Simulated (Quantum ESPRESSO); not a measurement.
The system is TiP.

```xyz
2
Lattice="0.0000 2.7753 2.7753 2.7753 0.0000 2.7753 2.7753 2.7753 0.0000" Properties=species:S:1:pos:R:3 pbc="T T T"
Ti    2.7753    2.7753    2.7753
P     1.3877    1.3877    1.3877
```

The cell was built by a generator and needn't be a form met in nature.

Below is the output of Quantum ESPRESSO 7.5 for this cell. Logs are shortened: lines on timing, memory, paths and dates and some standing lists are left out, and cuts for length are marked.

```text
This program is part of the open-source Quantum ESPRESSO suite
     for quantum simulation of materials; please cite
         "P. Giannozzi et al., J. Phys.:Condens. Matter 21 395502 (2009);
         "P. Giannozzi et al., J. Phys.:Condens. Matter 29 465901 (2017);
         "P. Giannozzi et al., J. Chem. Phys. 152 154105 (2020);
     in publications or presentations arising from this work. More details at

     IMPORTANT: XC functional enforced from input :
     Exchange-correlation= PZ
                           (   1   1   0   0   0   0   0)
     Any further DFT definition will be discarded
     Please, verify this is what you really want

     Message from routine setup:
     using ibrav=0 with symmetry is DISCOURAGED, use correct ibrav instead

     K-points division:     npool     =       2
     Subspace diagonalization in iterative solution of the eigenvalue problem:
     a serial algorithm will be used

     G-vector sticks info
     --------------------
     sticks:   dense  smooth     PW     G-vecs:    dense   smooth      PW
     Sum        1069    1069    313                22995    22995    3719

     Using Slab Decomposition

     bravais-lattice index     =            0
     lattice parameter (alat)  =       7.4169  a.u.
     unit-cell volume          =     288.5070 (a.u.)^3
     number of atoms/cell      =            2
     number of atomic types    =            2
     number of electrons       =        17.00
     number of Kohn-Sham states=           15
     kinetic-energy cutoff     =      70.0000  Ry
     charge density cutoff     =     280.0000  Ry
     scf convergence threshold =      4.0E-10
     mixing beta               =       0.5000
     number of iterations used =            8  plain     mixing
     energy convergence thresh.=      1.0E-05
     force convergence thresh. =      4.0E-04
     press convergence thresh. =      3.0E-01
     Exchange-correlation= PZ
                           (   1   1   0   0   0   0   0)
     nstep                     =           40

     celldm(1)=   7.416924  celldm(2)=   0.000000  celldm(3)=   0.000000
     celldm(4)=   0.000000  celldm(5)=   0.000000  celldm(6)=   0.000000

     crystal axes: (cart. coord. in units of alat)
               a(1) = (   0.000000   0.707107   0.707107 )
               a(2) = (   0.707107   0.000000   0.707107 )
               a(3) = (   0.707107   0.707107   0.000000 )

     reciprocal axes: (cart. coord. in units 2 pi/alat)
               b(1) = ( -0.707107  0.707107  0.707107 )
               b(2) = (  0.707107 -0.707107  0.707107 )
               b(3) = (  0.707107  0.707107 -0.707107 )

[... 1127 lines left out ...]
               a(2) = (   0.696121   0.000000   0.696121 )
               a(3) = (   0.696121   0.696121   0.000000 )

     reciprocal axes: (cart. coord. in units 2 pi/alat)
               b(1) = ( -0.718266  0.718266  0.718266 )
               b(2) = (  0.718266 -0.718266  0.718266 )
               b(3) = (  0.718266  0.718266 -0.718266 )

     PseudoPot. # 1 for Ti read from file:
     Ti_ONCV_PBE-1.2.upf
     Pseudo is Norm-conserving, Zval = 12.0
     Generated using ONCVPSP code by D. R. Hamann
     Using radial grid of  602 points,  6 beta functions with:
                l(1) =   0
                l(2) =   0
                l(3) =   1
                l(4) =   1
                l(5) =   2
                l(6) =   2

     PseudoPot. # 2 for P  read from file:
     P_ONCV_PBE-1.2.upf
     Pseudo is Norm-conserving, Zval =  5.0
     Generated using ONCVPSP code by D. R. Hamann
     Using radial grid of  602 points,  4 beta functions with:
                l(1) =   0
                l(2) =   0
                l(3) =   1
                l(4) =   1

     atomic species   valence    mass     pseudopotential
     Ti               12.00    47.86700     Ti( 1.00)
     P                 5.00    30.97380     P ( 1.00)

     24 Sym. Ops. (no inversion) found

   Cartesian axes

     site n.     atom                  positions (alat units)
         1        Ti     tau(   1) = (   0.6961207   0.6961207   0.6961207  )
         2        P      tau(   2) = (   0.3480604   0.3480604   0.3480604  )

     number of k points=    29  Fermi-Dirac smearing, width (Ry)=  0.0037
                       cart. coord. in units 2pi/alat
        k(    1) = (   0.0000000   0.0000000   0.0000000), wk =   0.0039062
        k(    2) = (   0.0897833   0.0897833  -0.0897833), wk =   0.0312500
        k(    3) = (   0.1795666   0.1795666  -0.1795666), wk =   0.0312500
        k(    4) = (   0.2693498   0.2693498  -0.2693498), wk =   0.0312500
        k(    5) = (  -0.3591331  -0.3591331   0.3591331), wk =   0.0156250
        k(    6) = (   0.1795666   0.0000000  -0.0000000), wk =   0.0234375
[... 21 lines left out ...]
        k(   28) = (  -0.7182662   0.1795666  -0.0000000), wk =   0.0468750
        k(   29) = (  -0.7182662   0.3591331   0.0000000), wk =   0.0234375

     Dense  grid:    22075 G-vectors     FFT dimensions: (  40,  40,  40)

     Initial potential from superposition of free atoms

     starting charge      16.8679, renormalised to      17.0000
     Starting wfcs are random

     Self-consistent Calculation

     iteration #  1     ecut=    70.00 Ry     beta= 0.50
     Davidson diagonalization with overlap
     c_bands:  3 eigenvalues not converged
     c_bands:  1 eigenvalues not converged
     c_bands:  4 eigenvalues not converged
     c_bands:  4 eigenvalues not converged
     c_bands:  3 eigenvalues not converged
     ethr =  1.00E-06,  avg # of iterations = 25.3
[... 235 lines left out ...]
          total   stress  (Ry/bohr**3)                   (kbar)     P=       -0.07
  -0.00000047   0.00000000   0.00000000           -0.07        0.00        0.00
   0.00000000  -0.00000047   0.00000000            0.00       -0.07        0.00
   0.00000000   0.00000000  -0.00000047            0.00        0.00       -0.07

=------------------------------------------------------------------------------=
   JOB DONE.
=------------------------------------------------------------------------------=
```

Write the input and the command behind it.

Relaxation of cell and atoms with LDA, no spin polarisation. The files as run (others can give the same):

pw.in
```
&CONTROL
  calculation = 'vc-relax'
  prefix = 'pwscf'
  outdir = './tmp'
  pseudo_dir = './pseudo'
  tprnfor = .true.
  tstress = .true.
  disk_io = 'low'
  nstep = 40
  forc_conv_thr = 0.0004
  etot_conv_thr = 1d-05
/
&SYSTEM
  ibrav = 0
  nat = 2
  ntyp = 2
  ecutwfc = 70
  nbnd = 15
  input_dft = 'pz'
  occupations = 'smearing'
  smearing = 'fd'
  degauss = 0.00367493
/
&ELECTRONS
  conv_thr = 4d-10
  electron_maxstep = 120
  mixing_beta = 0.5
/
&IONS
  ion_dynamics = 'bfgs'
/
&CELL
  cell_dynamics = 'bfgs'
  press = 0
  press_conv_thr = 0.3
/
ATOMIC_SPECIES
Ti    47.8670 Ti_ONCV_PBE-1.2.upf
P     30.9738 P_ONCV_PBE-1.2.upf
CELL_PARAMETERS angstrom
   0.0000000000    2.7753000000    2.7753000000
   2.7753000000    0.0000000000    2.7753000000
   2.7753000000    2.7753000000    0.0000000000
ATOMIC_POSITIONS angstrom
Ti     2.7753000000    2.7753000000    2.7753000000
P      1.3876500000    1.3876500000    1.3876500000
K_POINTS automatic
8 8 8 0 0 0
```

Potentials or basis: SG15 PBE 1.2.
Launch:
```sh
$ OMP_NUM_THREADS=1 mpirun -n 2 pw.x -nk 2 -in pw.in > pw.out
```

Caveat: the potentials were made for another functional, which shifts forces and pressure.

Run time: the LDA cell relaxation behind this (2 atoms in its input) took 43 s on 2 MPI ranks of Arm Neoverse V1. The host was shared with other jobs, which can slow a run.
